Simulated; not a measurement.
The calculation used DFT PBE, scalar-relativistic, plane waves, PAW. Settings: cutoff 420 eV, Γ-centred meshes spaced at most about 0.3 Å⁻¹, and about 0.25 Å⁻¹ or finer for metals (2π included), Gaussian smearing. No spin polarisation.

These are static total energies at zero pressure.

Question: Which of these relaxed structures of MoW is the lowest in energy?
A. Space group R-3m (No. 166), trigonal, a = 3.002 Å, c = 12.610 Å. Around Mo lie 6 W at 2.72 Å and 6 Mo at 3.00 Å; W is surrounded by 6 Mo at 2.72 Å and 6 W at 3.00 Å.
B. Space group Cmmm (No. 65), orthorhombic, a = 3.173 Å, b = 4.488 Å, c = 4.486 Å. Mo has 4 W at 2.75 Å, 4 Mo at 2.75 Å, 4 W at 3.17 Å and 2 Mo at 3.17 Å; W is surrounded by 4 Mo at 2.75 Å, 4 W at 2.75 Å, 4 Mo at 3.17 Å and 2 W at 3.17 Å.

Answer: B. The other, A, lies 0.39 eV/atom higher. Forms: B Cmmm; A CuPt (L1_1) type, R-3m. Counting all near atoms (those within 1.25 times the shortest distance at each site; a plus sign parts nearer from farther groups): B has Mo 8+6, W 8+6; A has Mo 6+6, W 6+6. Origin: A, invented; B, reached from a Materials Project cell. The lowest form computed isn't among them: it has the caesium chloride type, space group Pm-3m (No. 221), 16.0 Å³/atom and lies 6 meV/atom below the best shown.

Spin–orbit coupling, which can matter for W, is left out. Cells relaxed within their symmetry can be saddle points. Some structure types and database cells were kept out of the candidates from the start, so a known form may be missing.
